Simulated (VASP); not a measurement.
# SrO: MP2 energy, by NBANDSHIGH

SrO, Fm-3m (no. 225), 2 atoms in the cell. HF, MP2; PAW potentials Sr_sv_GW, O_GW (PBE set).

| NBANDSHIGH | MP2 correlation energy (eV) | Exchange part of the second-order energy (eV) | Total energy in Hartree-Fock (eV) | Total energy in MP2 (eV) | Time (s) |
|---|---|---|---|---|---|
| 16 | -4.977 | 2.048 | -25.062 | -30.039 | 16 |
| 32 | -9.278 | 4.009 | -25.062 | -34.339 | 16 |
| 56 | -11.230 | 5.133 | -25.062 | -36.291 | 16 |
| 88 | -12.363 | 5.830 | -25.062 | -37.424 | 16 |
| 128 | -12.835 | 6.087 | -25.062 | -37.896 | 16 |
| 200 | -13.111 | 6.227 | -25.062 | -38.172 | 16 |

Limits: The primitive cell is sampled at Gamma alone, so every total energy is off by electronvolts; only differences at like settings carry meaning.

## Input of the first row

INCAR.step1:
```
SYSTEM = SrO
ISMEAR = 0
SIGMA = 0.001
EDIFF = 1E-6
PREC = Accurate
LASPH = .TRUE.
LREAL = .FALSE.
LCHARG = .FALSE.
ISYM = -1
ENCUT = 450
GGA = PE
LWAVE = .TRUE.
ALGO = Normal
```

INCAR.step2, as INCAR.step1 but for:
```
- EDIFF = 1E-6
- ALGO = Normal
+ EDIFF = 1E-7
+ LHFCALC = .TRUE.
+ AEXX = 1.0
+ ALDAC = 0.0
+ AGGAC = 0.0
+ HFRCUT = -1
+ PRECFOCK = Fast
+ ALGO = All
```

INCAR.step3, as INCAR.step2 but for:
```
- EDIFF = 1E-7
- ALGO = All
+ EDIFF = 1E-8
+ ALGO = Exact
+ NELM = 1
+ NBANDS = 725
```

INCAR.step4, as INCAR.step3 but for:
```
- EDIFF = 1E-8
- ALGO = Exact
- NELM = 1
- NBANDS = 725
+ ALGO = MP2NO
+ LAPPROX = .TRUE.
+ NBANDS = 728
```

INCAR.step5, as INCAR.step4 but for:
```
- ALGO = MP2NO
- LAPPROX = .TRUE.
- NBANDS = 728
+ ALGO = Subrot
+ NELM = 1
+ NBANDS = 16
+ NBANDSHIGH = 16
```

INCAR.step6, as INCAR.step5 but for:
```
- HFRCUT = -1
- LWAVE = .TRUE.
- ALGO = Subrot
- NELM = 1
+ LWAVE = .FALSE.
+ ALGO = MP2
+ LMAXFOCKAE = 4
```

KPOINTS:
```
k-points
0
Gamma
  1 1 1
```

POSCAR:
```
SrO
1.0
    0.0000000000      2.5663000000      2.5663000000
    2.5663000000      0.0000000000      2.5663000000
    2.5663000000      2.5663000000      0.0000000000
Sr O
1 1
Direct
    0.5000000000      0.5000000000      0.5000000000
    0.0000000000      0.0000000000      0.0000000000
```

Commands (each step's output is kept before the next begins):
```
cat potpaw_PBE.64/Sr_sv_GW/POTCAR potpaw_PBE.64/O_GW/POTCAR > POTCAR
cp INCAR.step1 INCAR
mpirun -np 4 vasp_std > vasp.out
cp INCAR.step2 INCAR
mpirun -np 4 vasp_std > vasp.out
cp INCAR.step3 INCAR
mpirun -np 4 vasp_std > vasp.out
cp INCAR.step4 INCAR
mpirun -np 4 vasp_std > vasp.out
cp WAVECAR.FNO WAVECAR
cp INCAR.step5 INCAR
mpirun -np 4 vasp_std > vasp.out
cp INCAR.step6 INCAR
mpirun -np 4 vasp_std > vasp.out
```

Changes of the last row against the first:
```
(steps 5 and 6)
- NBANDS = 16
- NBANDSHIGH = 16
+ NBANDS = 200
+ NBANDSHIGH = 200
```

VASP 6.6.1 took 16 s on 4 cores (Intel Xeon 6975P-C (Granite Rapids)), a shared host.
